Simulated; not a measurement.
A generator proposed this cell of CaF2.

```yaml
crystal:
  lattice:
    - [1.91313, 1.10455, 6.61163]
    - [-1.91313, 1.10455, 6.61163]
    - [0.00000, -2.20910, 6.61163]
  atoms:
    - { symbol: Ca, position: [0.00000, 0.00000, 0.00000] }
    - { symbol: Ca, position: [0.50000, 0.50000, 0.50000] }
    - { symbol: F, position: [0.88233, 0.88233, 0.88233] }
    - { symbol: F, position: [0.37676, 0.37676, 0.37676] }
    - { symbol: F, position: [0.62324, 0.62324, 0.62324] }
    - { symbol: F, position: [0.11767, 0.11767, 0.11767] }
```

Method: DFT PBE, scalar-relativistic, plane waves, PAW. Plane waves to 420 eV, a k mesh through Γ of 6×6×6 on the computed 6-atom cell and Gaussian smearing (0.10 eV); no spin polarisation.

The zero of energy is the elements' standard structures at the same level (F₂ as a molecule); no fitted shifts are applied.

**Question.** Estimate its pressure, forces and energy as it stands.

**Answer.** The pressure is 0.0 GPa (the mean over three directions, positive in compression), the largest force is 0.94 eV/Å, and the energy is −3.90 eV/atom against the elements. The shortest distance is 2.33 Å.

**Question.** How much does it gain on relaxing, and where does it end?

**Answer.** Relaxing gains under 0.03 eV/atom in 8 ionic steps and ends at −3.921 eV/atom on the finer mesh. The symmetry goes from R-3m (No. 166) to Fm-3m (No. 225), and the primitive cell from 6 to 3 atoms. The end has the fluorite type. The volume per atom stays near 13.9 Å³. The shortest distance goes from 2.33 Å (Ca–F) to 2.39 Å (Ca–F). Conventional cell: a = 5.511 Å. Ca has 8 F at 2.39 Å; F has 4 Ca at 2.39 Å and 6 F at 2.76 Å.

The last run used an 8×8×8 mesh for its 3-atom cell and Gaussian smearing of 0.02 eV. The relaxation can't lower the symmetry of the start. A later test with randomly moved atoms came back to the same energy, though modes that don't fit the test's cell weren't probed.

Wall times, where recorded: PBE single point (6 atoms), 3.8 s; PBE cell relaxation (2 runs, 3 to 6 atoms), 4.5 to 19 s each. They ran on one thread of Intel Xeon at 2.7 GHz. Launch command: `dft run input.yaml --threads 1 --pin off --max-ram 2560MiB --backend cpu --events-out ev --progress --plain --runs-dir out`. The times give a sense of scale, and aren't a controlled comparison. The hosts were shared with other jobs. The program was a development build.
